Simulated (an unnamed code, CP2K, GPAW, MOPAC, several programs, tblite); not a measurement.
## Many methods on one cell: TlF (CsCl type)

TlF, CsCl type, relaxed with r2SCAN in the unnamed code, was computed with several methods. Space group Pm-3m (No. 221), cubic; conventional cell a = 3.360 Å, 18.97 Å³ an atom. Around Tl lie 8 F at 2.91 Å; around F lie 8 Tl at 2.91 Å. These are computed values for a spin-unpolarised cell that may be hypothetical; none is a measurement.

```cif
data_structure
_symmetry_space_group_name_H-M 'Pm-3m'
_symmetry_Int_Tables_number 221
_cell_length_a 3.3601
_cell_length_b 3.3601
_cell_length_c 3.3601
_cell_angle_alpha 90.000
_cell_angle_beta 90.000
_cell_angle_gamma 90.000
_cell_volume 37.94
loop_
_atom_site_label
_atom_site_type_symbol
_atom_site_symmetry_multiplicity
_atom_site_Wyckoff_symbol
_atom_site_fract_x
_atom_site_fract_y
_atom_site_fract_z
_atom_site_occupancy
Tl1 Tl 1 a 0.00000 0.00000 0.00000 1
F1 F 1 b 0.50000 0.50000 0.50000 1
```

Gaps and times are for a single point on this cell; volume and bulk modulus come from each method's own relaxation or energy curve at fixed shape. Times are rough, from shared hosts (Arm Neoverse V2), and each method has its own mesh and cell size. PM6 (MOPAC): levels, charges or heat of formation failed a check of plausibility, so no values are given. A star marks a curve whose lowest point is an end point. PM6 (MOPAC), PM7 (MOPAC), GFN1-xTB (tblite), GFN2-xTB (tblite) treat a cluster of cells at its zone centre, which samples few k points: where these miss a band edge, the gap comes out too large for that reason alone. Gaps from k meshes are read at a limited set of points (mesh, symmetry points, PBE's band edges), so each method's own least gap may be somewhat smaller. xTB and the PM methods were fitted mostly to molecules, and can miss a solid's gap by electronvolts. Minimal bases can be far off for gaps. GLLB-SC's gap includes the derivative discontinuity. d marks a direct gap, i an indirect one (no mark: not told apart), a dash a value that wasn't computed or didn't pass its checks.

| method | kind | gap (eV) | own volume (Å³/atom) | bulk modulus (GPa) | atoms computed | processor time |
| --- | --- | --- | --- | --- | --- | --- |
| light PBE (260 eV and a coarse mesh) | light plane-wave | 1.41 i | – | – | 2 | 0.5 s |
| GFN1-xTB (tblite) | tight binding | 5.79 | 18.02 | 77 | 54 | – |
| PBE | semilocal | 1.41 i | 20.18 | 36 | 2 | 1.2 s |
| PM6 (MOPAC) | semi-empirical | – | – | – | 54 | – |
| GFN2-xTB (tblite) | tight binding | 7.86 | 18.22 | 95 | 54 | – |
| r2SCAN | semilocal | 1.72 i | 18.97 | 48 | 2 | 3.3 s |
| PM7 (MOPAC) | semi-empirical | 10.12 | – | – | 54 | – |
| PBE/single zeta (GPAW) | small basis | 1.23 d | – | – | 2 | – |
| GLLB-SC (GPAW) | model potential | 2.49 | – | – | 2 | – |
| PBE/SZV (CP2K) | small basis | 1.14 d | 21.08* | 40* | 2 | – |
| PBE/DZVP (CP2K) | small basis | 1.36 i | 20.28 | 36 | 2 | – |

Against r2SCAN (1.72 eV) and with closed or daggered gaps left aside, the nearest gap at the points sampled is that of light PBE (260 eV and a coarse mesh) (-0.31 eV) and the farthest that of PM7 (MOPAC) (+8.40 eV). r2SCAN is only a yardstick of convenience: semilocal gaps usually lie below measured ones, which GLLB-SC and hybrids aim to mend.

Volumes against r2SCAN's: GFN1-xTB (tblite) -5.0 %, PBE +6.4 %, GFN2-xTB (tblite) -3.9 %, PBE/DZVP (CP2K) +6.9 %.

Spin-orbit coupling is left out; in compounds of Pb, Bi, Tl or Hg it can lower a gap by up to about 1 eV, split its edges or invert the bands.
